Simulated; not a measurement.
This log comes from an electronic-structure code, run on a 12-atom cell of Zr3SnO8 built on tetragonal HfO2 (relaxed group Pmm2). The start is a rough guess from atomic radii.

Starting structure:
```
CELL_PARAMETERS angstrom
3.47069 0.00000 0.00000
0.00000 6.94137 0.00000
0.00000 0.00000 5.04492
ATOMIC_POSITIONS crystal
Zr 0.50000 0.00000 0.50000
Zr 0.00000 0.75000 0.00000
O 0.50000 0.75000 0.30279
O 0.00000 0.00000 0.19721
O 0.00000 0.00000 0.69721
O 0.50000 0.75000 0.80279
Sn 0.50000 0.50000 0.50000
Zr 0.00000 0.25000 0.00000
O 0.50000 0.25000 0.30279
O 0.00000 0.50000 0.19721
O 0.00000 0.50000 0.69721
O 0.50000 0.25000 0.80279
```

Abridged output:
```
Pseudopotential: Zr, paw, valence charge 12, recommended cutoff 420 eV (normal)
Pseudopotential: O, paw, valence charge 6, recommended cutoff 420 eV (normal)
Pseudopotential: Sn, paw, valence charge 14, recommended cutoff 420 eV (normal)
Functional definition: PBE
Crystal: 12 atoms, lattice volume = 121.539 Å³
Basis set: ecut = 420 eV, 2413 PW (Γ)
Bands: 61, of which v1, the nominal top of the filled ones, is band 49 counted from 1 (48 counted from 0)
Symmetry: 4 space group operations
Space group: Pmm2 (ITA 25)
k-points: 48 of 144 (time reversal used)
preconditioner: auto → Resta (q_TF=auto, 2.632 Å⁻¹)  ε∞=4.3  [insulator: Δε(μ)=3.410 eV  σ=0.020 eV  ℏωp=32.3 eV]
relax step 1: F+E_penalty+E_count = -23128.45564766 eV  max|allowed force component| = 6.674e-1 eV/Å  Δτ_max = 0.0000 Å  P = +36.676 GPa  Ω = 121.539 Å³
relax step 2: F+E_penalty+E_count = -23130.03188187 eV  max|allowed force component| = 4.538e-1 eV/Å  Δτ_max = 0.0365 Å  P = +0.074 GPa  Ω = 137.717 Å³
relax step 3: F+E_penalty+E_count = -23130.04863279 eV  max|allowed force component| = 1.577e-1 eV/Å  Δτ_max = 0.0301 Å  P = -0.136 GPa  Ω = 138.071 Å³
relax step 4: F+E_penalty+E_count = -23130.05824831 eV  max|allowed force component| = 1.775e-1 eV/Å  Δτ_max = 0.0333 Å  P = -0.132 GPa  Ω = 138.486 Å³
relax step 5: F+E_penalty+E_count = -23130.05239197 eV  max|allowed force component| = 3.737e-1 eV/Å  Δτ_max = 0.0412 Å  P = +0.102 GPa  Ω = 138.627 Å³  (rejected)
relax step 6: F+E_penalty+E_count = -23130.06199689 eV  max|allowed force component| = 7.356e-2 eV/Å  Δτ_max = 0.0201 Å  P = -0.053 GPa  Ω = 138.604 Å³
relax step 7: F+E_penalty+E_count = -23130.06222225 eV  max|allowed force component| = 4.160e-2 eV/Å  Δτ_max = 0.0125 Å  P = +0.025 GPa  Ω = 138.689 Å³
[…]
relax step 13: F+E_penalty+E_count = -23130.24437486 eV  max|allowed force component| = 2.914e-2 eV/Å  Δτ_max = 0.0074 Å  P = +0.017 GPa  Ω = 140.372 Å³
relax step 14: F+E_penalty+E_count = -23130.24442249 eV  max|allowed force component| = 1.043e-2 eV/Å  Δτ_max = 0.0024 Å  P = +0.001 GPa  Ω = 140.385 Å³
relax step 15: F+E_penalty+E_count = -23130.24444116 eV  max|allowed force component| = 1.362e-3 eV/Å  Δτ_max = 0.0006 Å  P = -0.002 GPa  Ω = 140.383 Å³
relax step 16: F+E_penalty+E_count = -23130.25327383 eV  max|allowed force component| = 1.716e-3 eV/Å  Δτ_max = 0.0000 Å  P = +0.027 GPa  Ω = 140.383 Å³  (SCF on a basis re-selected at this cell)
relax step 17: F+E_penalty+E_count = -23130.25310686 eV  max|allowed force component| = 1.473e-3 eV/Å  Δτ_max = 0.0008 Å  P = +0.008 GPa  Ω = 140.421 Å³
relax step 18: F+E_penalty+E_count = -23130.25330760 eV  max|allowed force component| = 1.466e-3 eV/Å  Δτ_max = 0.0000 Å  P = +0.008 GPa  Ω = 140.421 Å³  (SCF on a basis re-selected at this cell)
Free energy (F): -23130.253308 eV
Fermi energy:    11.647167 eV
--- Per-component energies (eV) ---
  E_band       = -302.648313
  E_kinetic    = 2596.835677
  E_local      = -4944.968604
  E_nonlocal   = 581.359177
  E_hartree    = 1892.096850
  E_xc         = -1461.249971
  E_vxc        = -1427.464771
  E_paw        = -14269.336026
  E_vpaw       = -892.623476
  E_ewald      = -7525.010292
--- Forces (eV/Å), atoms counted from 1 ---
  atom   1  Zr      0.00000      0.00000    -0.00134
  atom   2  Zr      0.00000      0.00072      0.00001
  atom   3  O       0.00000    -0.00112    -0.00058
  atom   4  O       0.00000      0.00000      0.00029
  atom   5  O       0.00000      0.00000      0.00099
  atom   6  O       0.00000      0.00029    -0.00019
  atom   7  Sn      0.00000      0.00000    -0.00063
  atom   8  Zr      0.00000    -0.00072      0.00001
  atom   9  O       0.00000      0.00112    -0.00058
  atom  10  O       0.00000      0.00000      0.00147
  atom  11  O       0.00000      0.00000      0.00073
  atom  12  O       0.00000    -0.00029    -0.00019
--- Stress (GPa, compression-positive) ---
       -0.000738       0.000000       0.000000
        0.000000       0.013683       0.000000
        0.000000       0.000000       0.010939
  P = ⅓ Tr σ = 0.0080 GPa (0.080 kbar)
--- Relaxed structure (15 steps of the walk, 14 accepted, 3 SCFs on fresh bases) ---
  F+E_penalty+E_count = -23130.25330760 eV   max|allowed force component| = 1.466e-3 eV/Å
  cell:  # Å, volume = 140.4212 Å³
    - [3.595275, 0.000000, 0.000000]
    - [0.000000, 7.285866, 0.000000]
    - [0.000000, 0.000000, 5.360672]
  atoms:
    - { symbol: Zr, position: [0.500000, 0.000000, 0.506603] }
    - { symbol: Zr, position: [0.000000, 0.752760, 0.001167] }
    - { symbol: O, position: [0.500000, 0.748476, 0.314284] }
    - { symbol: O, position: [0.000000, 0.000000, 0.195753] }
    - { symbol: O, position: [0.000000, 0.000000, 0.693297] }
    - { symbol: O, position: [0.500000, 0.757528, 0.815409] }
    - { symbol: Sn, position: [0.500000, 0.500000, 0.488696] }
    - { symbol: Zr, position: [0.000000, 0.247240, 0.001167] }
    - { symbol: O, position: [0.500000, 0.251524, 0.314284] }
    - { symbol: O, position: [0.000000, 0.500000, 0.173333] }
    - { symbol: O, position: [0.000000, 0.500000, 0.680596] }
    - { symbol: O, position: [0.500000, 0.242472, 0.815409] }
```

Task: What input produced it? Give the YAML.

Result:
```yaml
crystal:
  # lattice and atoms as above
kpoints:
  mp_grid: { grid: [6, 4, 6] }
hamiltonian:
  xc: pbe
scf:
  occupations: { method: fermi_dirac, width: 0.02 }
relax:
  f_tol: 0.005
  cell: {}
```
The relax steps with a changing cell volume need the relax block with cell. Not every key shows in the log; this is the file that was used, less any keys that only write grids.

Wall time 69 s on 1 × NVIDIA H100 80GB HBM3 with 2 threads of AMD EPYC 7R13 Processor (Zen 3), with other jobs on the host, load about 1.5 per core; peak host memory 1.4 GiB.

The structure was generated, not taken from experiment, and needn't be the ground state; spin polarisation is off.
